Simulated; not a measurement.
As2O3: energy above lowest point and pressure as volume per atom varies

Results calculated with a development build, not measured. Equation of state of a cubic crystal from periodic Kohn-Sham density functional theory without spin; pressure corrected for the finite basis.

Cell of the first row (space group Pn-3m, No. 224):
```
CELL_PARAMETERS angstrom
5.00500 0.00000 0.00000
0.00000 5.00500 0.00000
0.00000 0.00000 5.00500
ATOMIC_POSITIONS crystal
As 0.25000 0.25000 0.25000
As 0.75000 0.75000 0.25000
As 0.75000 0.25000 0.75000
As 0.25000 0.75000 0.75000
O 0.50000 0.00000 0.00000
O 0.00000 0.50000 0.00000
O 0.00000 0.00000 0.50000
O 0.50000 0.50000 0.00000
O 0.50000 0.00000 0.50000
O 0.00000 0.50000 0.50000
```

Settings of every row: formula As2O3; structure type cubic X2O3; functional PBE; spin treatment none; k mesh 11x11x11; occupation method fermi-dirac; occupation width 0.061225619 eV; wave cutoff 930 eV; datasets hand-made PAW; density cutoff ratio 5.

Limits: a cubic model structure, not a phase known at ambient conditions; modest k-mesh, values are not fully converged in k.

| row | volume per atom (Å³) | energy above lowest point (meV/atom) | pressure (GPa) |
| --- | --- | --- | --- |
| 1 | 12.538 | 8.69 | 5.544 |
| 2 | 12.799 | 2.08 | 2.618 |
| 3 | 13.06 | 0 | -0.026 |
| 4 | 13.321 | 2.02 | -2.416 |
| 5 | 13.582 | ? | ? |
| 6 | 13.844 | 16.83 | -6.524 |

Question: what energy above lowest point and pressure should row 5 give?

Worked fit of energy above lowest point. Take u = (V_r/V)^(2/3) − 1 with V_r = 13.06 Å³ an atom, which is twice the finite (Eulerian) strain; such expansions in the strain, on which the Birch-Murnaghan equation of state is built, carry the rest volume and the bulk modulus. The shown rows have u = 0.02757, 0.01355, 0, -0.01311, -0.03812. Least squares give energy above lowest point = 0.003 − 2.48 × u + 11515.8 × u² meV/atom; a straight line predicts inner rows, each left out in turn, worse (root mean square 6 against 0.007 meV/atom). The rows lie off it by 0.00, 0.00, 0.00, 0.01, 0.00. Its lowest point lies at u = 0.0001, or V = 13.06 Å³ an atom, and the curvature there gives the bulk modulus at fixed shape and fractions, B = (4/9)(1 + u)² E″(u)/V = 126 GPa. The withheld row has u = -0.02579, so the fit gives 0.003 − 2.48 × (-0.02579) + 11515.8 × (-0.02579)² = 7.73 meV/atom.

The calculation gave 7.75 meV/atom. The fit lies 0.02 meV/atom (0.12 % of the column's range) below it; its largest miss of a shown row is 0.01 meV/atom.

Worked fit of pressure. Take u = (V_r/V)^(2/3) − 1 with V_r = 13.06 Å³ an atom, which is twice the finite (Eulerian) strain; such expansions in the strain, on which the Birch-Murnaghan equation of state is built, carry the rest volume and the bulk modulus. The shown rows have u = 0.02757, 0.01355, 0, -0.01311, -0.03812. Least squares give pressure = −0.0257 + 188.75 × u + 479.9 × u² GPa; a straight line predicts inner rows, each left out in turn, worse (root mean square 0.25 against 0.0025 GPa). The rows lie off it by 0.001, -0.002, 0.000, 0.002, -0.001. The pressure vanishes at u = 0.0001, or V = 13.06 Å³ an atom, and there the bulk modulus at fixed shape and fractions is B = −V dP/dV = (2/3)(1 + u) dP/du = 126 GPa. The withheld row has u = -0.02579, so the fit gives −0.0257 + 188.75 × (-0.02579) + 479.9 × (-0.02579)² = -4.574 GPa.

The calculation gave -4.576 GPa. The fit lies 0.002 GPa (0.017 % of the column's range) above it; its largest miss of a shown row is 0.002 GPa.
